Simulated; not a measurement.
The elements of this relaxed trial crystal are hidden behind letters.

```
lattice vectors (Å)
   3.6598    0.0000    0.0000
   0.0000    3.6598    0.0000
   0.0000    0.0000    7.5115
fractional positions
X 0.5000 0.5000 0.2246
X 0.5000 0.5000 0.7754
X 0.0000 0.0000 0.5000
Z 0.0000 0.0000 0.0000
```

Computed with DFT PBE, scalar-relativistic, plane waves, PAW. The final run on the 4-atom cell used 420 eV, a Γ-centred 12×12×6 mesh, 0.10 eV smearing and no spin polarisation.

* Space group: P4/mmm (No. 123)
* Conventional cell: a = 3.660 Å, c = 7.512 Å
* Volume per atom: 25.15 Å³
* Density: 7.27 g/cm³
* Formation energy: +0.27 eV/atom
* Gap on the 12×12×6 mesh of the 4-atom cell: 0 eV (a metal)

Energies are uncorrected and count from the elements' standard states at the same level.

Question: X is a p-block element of period 5 and Z is a p-block element of period 4. Which elements are they?

Answer: X = Sb, Z = As, so the formula is Sb3As. Density times volume gives a mean mass of 7.27 × 25.15/1.6605 = 110.1 u per atom, and this set has 110.1 u. Among the elements that the hints allow, noble gases aside, only these give it. Around Sb on a site of symmetry 4mm lie 4 As at 3.09 Å, 5 Sb at 3.31–3.37 Å and 4 Sb at 3.66 Å; Sb on a site of symmetry 4/mmm is surrounded by 8 Sb at 3.31 Å, 4 Sb at 3.66 Å and 2 As at 3.76 Å; As is surrounded by 8 Sb at 3.09 Å, 4 As at 3.66 Å and 2 Sb at 3.76 Å.

Spin–orbit coupling, which can matter for Sb, is left out. A structure relaxed within its symmetry needn't be a true minimum. Another cell of Sb3As relaxed alike, in P-6m2, lies 89 meV/atom lower, so this cell isn't the stable form at this level.

Wall time of the runs with 4 atoms in the input, where recorded: PBE single point, 4.3 s; PBE cell relaxation (4 runs), 15 s to 3.8 min each. They ran on one thread of Intel Xeon at 2.7 GHz. Launch command: `dft run input.yaml --threads 1 --pin off --max-ram 2560MiB --backend cpu --events-out ev --progress --plain --runs-dir out`. Each time covers all that its run computed. The hosts were shared, and the program was a development build.
